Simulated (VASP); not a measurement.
## Mg2Ge (strained antifluorite), PBE single-point calculation: VASP's output and the unnamed code's

POSCAR

```
Ge Mg
 1.0000000000000000
    -0.0477465186000000    3.1831012373999998    3.1831012373999998
     3.1831012373999998   -0.0477465186000000    3.1831012373999998
     3.1353547187999999    3.1353547187999999    0.0000000000000000
 Ge  Mg
   1   2
Cartesian
 -0.0000000000000000 -0.0000000000000000  0.0000000000000000
  1.5676773593999997  1.5676773593999997  1.5978445144423385
  4.7030320781999988  4.7030320781999988  4.7683579603576609
```

VASP ran with the recommended PBE PAW datasets (18 valence electrons in the cell).

From OUTCAR

```
k-points           NKPTS =     95   k-points in BZ     NKDIM =     95   number of bands    NBANDS=     16

   NELECT =      18.0000    total number of electrons

   dimension x,y,z NGX =    36 NGY =   36 NGZ =   36
   dimension x,y,z NGXF=    72 NGYF=   72 NGZF=   72

  energy-cutoff  :      520.00
  volume of cell :       64.49
      direct lattice vectors                 reciprocal lattice vectors
    -0.047746519  3.183101237  3.183101237    -0.154758143  0.154758143  0.157079515
     3.183101237 -0.047746519  3.183101237     0.154758143 -0.154758143  0.157079515
     3.135354719  3.135354719  0.000000000     0.159471589  0.159471589 -0.157079515

 k-points in reciprocal lattice and weights: KPOINTS created by Atomic Simulation Env
   0.00000000  0.00000000  0.00000000       0.002
   0.12500000  0.00000000  0.00000000       0.008
   0.25000000  0.00000000  0.00000000       0.008
   0.37500000  0.00000000  0.00000000       0.008
   0.50000000  0.00000000  0.00000000       0.004
   0.12500000  0.12500000  0.00000000       0.004
   0.25000000  0.12500000  0.00000000       0.008
   0.37500000  0.12500000  0.00000000       0.008
   ...

 E-fermi :   3.6483

 k-point     1 :       0.0000    0.0000    0.0000
  band No.  band energies     occupation
      1     -20.1139      2.00000
      2     -20.1133      2.00000
      3     -20.1110      2.00000
      4     -20.0942      2.00000
      5     -20.0933      2.00000
      6      -6.2056      2.00000
      7       3.4996      1.99882
      8       3.5696      1.96164
      9       3.6600      0.71481
     10       4.6374      0.00000
     11       6.2387      0.00000
     12       6.4503      0.00000
     13       6.6033      0.00000
     14       9.6993      0.00000
     15       9.7090      0.00000
     16       9.8024      0.00000

 k-point     2 :       0.1250    0.0000    0.0000
  band No.  band energies     occupation
      1     -20.1138      2.00000
      2     -20.1131      2.00000
      3     -20.1108      2.00000
      4     -20.0942      2.00000
      5     -20.0933      2.00000
      6      -6.0782      2.00000
      7       2.1631      2.00000
      8       3.4008      1.99999
      9       3.5061      1.99837
     10       5.3025      0.00000
     11       6.6501      0.00000
     12       6.7998      0.00000
     13       6.8629      0.00000
     14       8.8952      0.00000
     15       8.9675      0.00000
     16      10.1740      0.00000

 k-point     3 :       0.2500    0.0000    0.0000
  band No.  band energies     occupation
      1     -20.1137      2.00000
      2     -20.1128      2.00000
      3     -20.1104      2.00000
      4     -20.0941      2.00000
      5     -20.0933      2.00000
      6      -5.7224      2.00000
      7       0.5037      2.00000
      8       3.1339      2.00000
      9       3.2191      2.00000
     10       5.0922      0.00000
     11       6.8418      0.00000
     12       6.9770      0.00000
     13       8.3156      0.00000
     14       8.8287      0.00000
     15       9.0035      0.00000
     16       9.5863      0.00000

 k-point     4 :       0.3750    0.0000    0.0000
  band No.  band energies     occupation
      1     -20.1135      2.00000
      2     -20.1124      2.00000
      3     -20.1101      2.00000
      4     -20.0940      2.00000
      5     -20.0934      2.00000
      6      -5.2535      2.00000
      7      -0.7926      2.00000
      8       2.9362      2.00000
      9       3.0010      2.00000
     10       4.8146      0.00000
     11       6.5346      0.00000
     12       6.6434      0.00000
     13       8.6852      0.00000
     14       9.9119      0.00000
     15      10.2792      0.00000
     16      10.6637      0.00000

 k-point     5 :       0.5000    0.0000    0.0000
  band No.  band energies     occupation
      1     -20.1135      2.00000
      2     -20.1122      2.00000
      3     -20.1099      2.00000
      4     -20.0939      2.00000
      5     -20.0934      2.00000
      6      -4.9963      2.00000
      7      -1.3310      2.00000
      8       2.8672      2.00000
      9       2.9236      2.00000
     10       4.7130      0.00000
     11       6.3761      0.00000
     12       6.4869      0.00000
     13       8.5321      0.00000
     14      11.3282      0.00000
     15      11.7854      0.00000
     16      12.0685      0.00000

 k-point     6 :       0.1250    0.1250    0.0000
  band No.  band energies     occupation
      1     -20.1136      2.00000
      2     -20.1134      2.00000
      3     -20.1107      2.00000
      4     -20.0940      2.00000
      5     -20.0934      2.00000
      6      -6.0313      2.00000
      7       2.3122      2.00000
      8       2.9590      2.00000
      9       3.1711      2.00000
     10       5.7501      0.00000
     11       6.0573      0.00000
     12       7.0692      0.00000
     13       7.3487      0.00000
     14       7.9524      0.00000
     15       9.9258      0.00000
     16      10.7526      0.00000

 ...

  Total        0.5011543      0.5011543      0.4903507      0.5358568      0.0000000      0.0000000
  in kB       12.4508324     12.4508324     12.1824252     13.3129925      0.0000000      0.0000000
  external PRESSURE =      12.3613634 kB  Pullay stress =       0.0000000 kB

 POSITION                                       TOTAL-FORCE (eV/Angst)
 -----------------------------------------------------------------------------------
      0.00000      0.00000      0.00000         0.000000     -0.000000      0.000000
      1.56768      1.56768      1.59784        -0.000000      0.000000      0.017336
      4.70303      4.70303      4.76836        -0.000000      0.000000     -0.017336
 -----------------------------------------------------------------------------------
    total drift:                                0.000000     -0.000000      0.000000

  FREE ENERGIE OF THE ION-ELECTRON SYSTEM (eV)
  ---------------------------------------------------
  free  energy   TOTEN  =        -8.3440509466 eV

  energy  without entropy=       -8.3439122367  energy(sigma->0) =       -8.34398159
```

Each program uses its own PAW datasets. VASP's cell holds 18 valence electrons and the unnamed code's 34. The unnamed code's stress includes a Pulay correction; VASP's doesn't.

**Question.** What does the unnamed code give for the same cell and level of theory?

**Answer.** gap between bands v and c -0.02 eV (bands overlap: a metal); least direct gap 0.98 eV; pressure 1.4 GPa; largest force 0.02 eV/Å.

The unnamed code printed

```
SCF 1 converged in 6 iterations: F = -8143.396701 eV  dr2 = 7.11e-9
  greatest PAW one-centre occupation: 1.000 electrons in one spin orbital (limit 2), on the Mg atom at site 2 (counted from 0), in its partial waves of l = 0
NSCF: frozen V_eff on 7 k-points
SCF converged after 6 iterations
Free energy (F): -8143.396701 eV
Harris-Foulkes:  -8143.396701 eV  (|F-HF|=1.26e-8)
Internal energy: -8143.396562 eV  (E = F + TS)
E sigma→0 (E₀):  -8143.396631 eV
Entropy (-TS):   -0.000139 eV (-0.046 meV/atom)
Fermi energy:    7.053464 eV
--- Per-component energies (eV) ---
  E_band       = -849.151945
  E_kinetic    = 263.612459
  E_local      = -5726.973539  (includes V_loc(G=0)·N_el)
  E_nonlocal   = 609.317881
  E_hartree    = 2257.255472
  E_xc         = -133.992634
  E_vxc        = -140.077915  (∫ρ·V_xc dr)
  E_paw        = -2604.838612  (= ΣΔE_a)
  E_vpaw       = -369.542988  (= ΣTr[D̂ρ^β])
  E_aug_tail   = 0.000313  (compensation charges beyond the density's cutoff)
  E_ewald      = -2807.777900
  E_smearing   = -0.000139  (= −TS)
  E_closure    = 0.000000  (closes the sum)
  Σ components = -8143.396701   (vs F -8143.396701, Δ=0.00e0)
--- Forces (eV/Å), atoms counted from 1 ---
  atom   1  Ge     0.00000000     0.00000000     0.00000000
  atom   2  Mg     0.00000000     0.00000000     0.01837250
  atom   3  Mg     0.00000000    -0.00000000    -0.01837250
  max |Σ_I F_I| component: 6.29e-18 eV/Å
--- Stress (GPa, compression-positive) ---
        1.399727       1.325788       0.000000
        1.325788       1.399727      -0.000000
        0.000000      -0.000000       1.373823
  P = ⅓ Tr σ = 1.3911 GPa (13.911 kbar)
--- Band table (eV; the first three rows and the last of 95) ---
  k-point 0: bands = ["-69.0870", "-69.0840", "-35.8478", "-35.8465", "-35.8453", "-35.8331", "-35.8323", "-35.8317", "-16.6761", "-16.6755", "-16.6732", "-16.6571", "-16.6562", "-2.8002", "6.9033", "6.9729", "7.0631", "8.0454", "9.6469", "9.8581", "10.0111"]
  k-point 1: bands = ["-69.0869", "-69.0841", "-35.8473", "-35.8460", "-35.8448", "-35.8337", "-35.8329", "-35.8323", "-16.6760", "-16.6754", "-16.6732", "-16.6571", "-16.6562", "-2.6655", "5.7058", "6.7427", "6.8331", "8.5885", "9.9431", "10.1807", "10.4289"]
  k-point 2: bands = ["-69.0866", "-69.0845", "-35.8457", "-35.8445", "-35.8435", "-35.8353", "-35.8345", "-35.8339", "-16.6756", "-16.6752", "-16.6731", "-16.6571", "-16.6559", "-2.2884", "4.0371", "6.4547", "6.5233", "8.3407", "10.1408", "10.2777", "11.7904"]
  k-point 94: bands = ["-69.0860", "-69.0850", "-35.8502", "-35.8496", "-35.8470", "-35.8317", "-35.8303", "-35.8295", "-16.6769", "-16.6738", "-16.6711", "-16.6570", "-16.6560", "-1.0846", "2.4348", "4.8292", "5.1085", "7.0471", "7.6358", "14.8907", "14.9744"]
```

Time and hardware: the PBE single point behind this (3 atoms in its input) took 1.9 min of wall time on one MPI rank of Intel Xeon Platinum 8488C. The command was `mpirun -np 1 vasp_std`. The host was shared, so the time is rough.
